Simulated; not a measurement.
An input:

```yaml
crystal:
  lattice:
    - [0.0, 2.3774557595, 2.3774557595]
    - [2.3774557595, 0.0, 2.3774557595]
    - [2.3774557595, 2.3774557595, 0.0]
  atoms:
    - { symbol: Ce, position: [0.0, 0.0, 0.0] }
hamiltonian:
  xc: pbe
  pseudopotentials:
    kind: paw
    paw:
      Ce: "pseudopotentials/Ce.paw"
basis:
  ecutwfc: 420
  fft_grid_basis: typed
kpoints:
  mp_grid: { grid: [11, 11, 11], shift: [0, 0, 0] }
magnetization:
  spin_polarized: false
scf:
  occupations: { method: methfessel_paxton, width: 0.01 }
  lower_state_search: "off"
output:
  stress: true
  write_density: true
  write_potential: true
  elf: true
  volumetric_format: npy
```

Output

```
band count auto-derived: 16 (N_el = 12.0; filled up to band 6; 10 by the electrons, moments and atoms)
Engine: dft, x86_64-unknown-linux-gnu
Pseudopotentials: kind: paw
Pseudopotential: Ce, paw, valence charge 12, recommended cutoff 420 eV (normal) 
Functional definition: PBE
  parameter kappa = 0.804
  parameter beta = 0.06672455060314922
  exchange = pbe_x(kappa = kappa, mu = beta*pi^2/3)
  correlation = pbe_c(beta = beta)
Crystal: 1 atoms, lattice volume = 26.876 Å³
Basis set: ecut = 420 eV, 531 PW (Γ)
Bands: 16, of which v1, the nominal top of the filled ones, is band 6 counted from 1 (5 counted from 0)
Symmetry: 48 space group operations
Space group: Fm-3m (ITA 225), of the structure as read, at distance tolerance 3.0e-5 Å
k-points: 56 of 1331
Non-local potential: Ce, projectors of the file, l = 0: 3, l = 1: 2, l = 2: 2, l = 3: 3
PAW form: soft (Blöchl's): semilocal exchange-correlation on the pseudo side does not see the compensation charge
PAW one-centre angular grid: Ce, 590 points (default); XC on 64 Gauss nodes
Initial density: superposition of atomic densities (chi_scale 0.1, normalization cell)
Initial wavefunctions: pseudopotential atomic-orbital guess
Functional: x = pbe(κ = 0.804, μ = 0.2195149727645171), c = pbe(β = 0.06672455060314922)
SCF iter   1: F=—  HF=-6579.465078 eV  |F-HF|=—  |Δ(HF+E_count)|=         —  Δρ=2.56e-1  dr2=1.14e1  ethr=3.10e-3  ⟨swp⟩=5.3  Hψ=4273  notcnv=0  defer=19
SCF iter   2: F=—  HF=-6579.125376 eV  |F-HF|=—  |Δ(HF+E_count)|=   3.40e-1  S|Δr|=    0.00e0  Δρ=4.11e-1  dr2=4.38e1  ethr=3.10e-3  ⟨swp⟩=5.2  Hψ=3367  notcnv=0  defer=129  recentre
SCF iter   3: F=—  HF=-6576.823042 eV  |F-HF|=—  |Δ(HF+E_count)|=    2.30e0  S|Δr|=    0.00e0  Δρ=1.70e-1  dr2=5.12e0  ethr=3.10e-3  ⟨swp⟩=3.9  Hψ=2830  notcnv=0  defer=84
SCF iter   4: F=—  HF=-6575.662417 eV  |F-HF|=—  |Δ(HF+E_count)|=    1.16e0  S|Δr|=    0.00e0  Δρ=7.24e-2  dr2=5.54e-1  ethr=3.10e-3  ⟨swp⟩=3.2  Hψ=2558  notcnv=0  defer=95
SCF iter   5: F=—  HF=-6576.895899 eV  |F-HF|=—  |Δ(HF+E_count)|=    1.23e0  S|Δr|=    0.00e0  Δρ=2.49e-1  dr2=1.50e1  ethr=3.10e-3  ⟨swp⟩=3.6  Hψ=2284  notcnv=0  defer=88  recentre
SCF iter   6: F=—  HF=-6575.602854 eV  |F-HF|=—  |Δ(HF+E_count)|=    1.29e0  S|Δr|=    0.00e0  Δρ=1.04e-2  dr2=3.15e-2  ethr=3.10e-3  ⟨swp⟩=3.4  Hψ=2451  notcnv=0  defer=96
SCF iter   7: F=—  HF=-6575.599467 eV  |F-HF|=—  |Δ(HF+E_count)|=   3.39e-3  S|Δr|=    0.00e0  Δρ=5.90e-3  dr2=3.53e-3  ethr=2.62e-4  ⟨swp⟩=2.1  Hψ=1454  notcnv=0  defer=96
SCF iter   8: F=—  HF=-6575.653998 eV  |F-HF|=—  |Δ(HF+E_count)|=   5.45e-2  S|Δr|=    0.00e0  Δρ=3.74e-2  dr2=3.32e-1  ethr=2.94e-5  ⟨swp⟩=4.8  Hψ=2583  notcnv=0  defer=96  recentre
SCF iter   9: F=—  HF=-6575.607514 eV  |F-HF|=—  |Δ(HF+E_count)|=   4.65e-2  S|Δr|=    0.00e0  Δρ=1.35e-2  dr2=4.37e-2  ethr=2.94e-5  ⟨swp⟩=3.3  Hψ=2211  notcnv=0  defer=96
SCF iter  10: F=—  HF=-6575.604990 eV  |F-HF|=—  |Δ(HF+E_count)|=   2.52e-3  S|Δr|=    0.00e0  Δρ=1.09e-2  dr2=2.79e-2  ethr=2.94e-5  ⟨swp⟩=2.0  Hψ=1317  notcnv=0  defer=96
SCF iter  11: F=—  HF=-6575.600818 eV  |F-HF|=—  |Δ(HF+E_count)|=   4.17e-3  S|Δr|=    0.00e0  Δρ=1.17e-4  dr2=2.57e-6  ethr=2.94e-5  ⟨swp⟩=3.0  Hψ=1945  notcnv=0  defer=96
SCF iter  12: F=—  HF=-6575.600813 eV  |F-HF|=—  |Δ(HF+E_count)|=   4.99e-6  S|Δr|=    0.00e0  Δρ=4.59e-5  dr2=4.04e-7  ethr=2.15e-8  ⟨swp⟩=2.5  Hψ=1133  notcnv=0  defer=96
SCF iter  13: F=—  HF=-6575.600814 eV  |F-HF|=—  |Δ(HF+E_count)|=   3.68e-7  S|Δr|=    0.00e0  Δρ=7.78e-5  dr2=1.24e-6  ethr=8.33e-10  ⟨swp⟩=14.1  Hψ=5911  notcnv=0
SCF iter  14: F=-6575.600813 eV  HF=-6575.600814 eV  |F-HF|=4.78e-8  |Δ(HF+E_count)|=   1.28e-7  S|Δr|=    0.00e0  Δρ=1.75e-5  dr2=6.97e-8  ethr=8.33e-10  ⟨swp⟩=7.6  Hψ=4574  notcnv=0
SCF 1 converged in 14 iterations: F = -6575.600813 eV  dr2 = 6.97e-8
SCF converged after 14 iterations
Stability not checked: this state was not tested for a lower state beside it, because cold or Methfessel-Paxton smearing, or corrected tetrahedra, fill the levels in a way that the test cannot read (fill_not_monotonic; see scf.lower_state_search)
Free energy (F): -6575.600813 eV
Harris-Foulkes:  -6575.600814 eV  (|F-HF|=4.78e-8)
Internal energy: -6575.600772 eV  (E = F + TS)
E sigma→0 (E₀):  -6575.600803 eV
Entropy (-TS):   -0.000042 eV (-0.042 meV/atom)
Fermi energy:    16.037169 eV
--- Per-component energies (eV) ---
  E_band       = 17.679899
  E_kinetic    = 373.957487
  E_local      = -310.235126  (includes V_loc(G=0)·N_el)
  E_nonlocal   = -41.711032
  E_hartree    = 104.805402
  E_xc         = -224.275852
  E_vxc        = -249.362194  (∫ρ·V_xc dr)
  E_paw        = -5478.445243  (= ΣΔE_a)
  E_vpaw       = 35.423964  (= ΣTr[D̂ρ^β])
  E_aug_tail   = 0.000000  (compensation charges beyond the density's cutoff)
  E_ewald      = -999.696408
  E_smearing   = -0.000042  (= −TS)
  E_closure    = -0.000000  (closes the sum)
  Σ components = -6575.600813   (vs F -6575.600813, Δ=0.00e0)
--- Stress (GPa, compression-positive) ---
       -0.542145      -0.000000       0.000000
       -0.000000      -0.542145       0.000000
        0.000000      -0.000000      -0.542145
  P = ⅓ Tr σ = -0.5421 GPa (-5.421 kbar)
--- Band table (eV; the first three rows and the last of 56) ---
  k-point 0: bands = ["-18.6428", "0.1090", "0.1090", "0.1090", "13.1876", "15.8872", "16.4572", "16.4572", "16.4572", "17.1930", "17.1930", "17.1930", "17.8041", "17.8041", "17.8041", "21.1547"]
  k-point 1: bands = ["-18.6056", "-0.1522", "0.0800", "0.0800", "13.5435", "15.7979", "16.4261", "16.4711", "16.4711", "17.0167", "17.0167", "17.1947", "17.8000", "18.1106", "18.1106", "21.0144"]
  k-point 2: bands = ["-18.5039", "-0.8034", "0.0036", "0.0036", "14.2567", "15.7669", "16.3399", "16.5128", "16.5128", "16.8151", "16.8151", "17.1995", "17.8894", "18.4857", "18.4857", "20.9479"]
  k-point 55: bands = ["-17.9807", "-1.8102", "-1.6722", "-0.8988", "14.8584", "16.0339", "16.2852", "16.3291", "16.7228", "16.7640", "16.9559", "17.0910", "17.4783", "18.1925", "20.4568", "24.4468"]
```

Command:

```sh
dft run input.yaml --threads 1 --pin off --max-ram 3584MiB --backend cpu --events-out ev --progress --plain --runs-dir out
```

On 1 thread of Intel(R) Xeon(R) Platinum 8259CL CPU @ 2.50GHz (Skylake/Cascade Lake) (shared host) this took about 3.7 s of wall time and 3.7 s of CPU time.

With an open f shell the SCF can settle in more than one state.
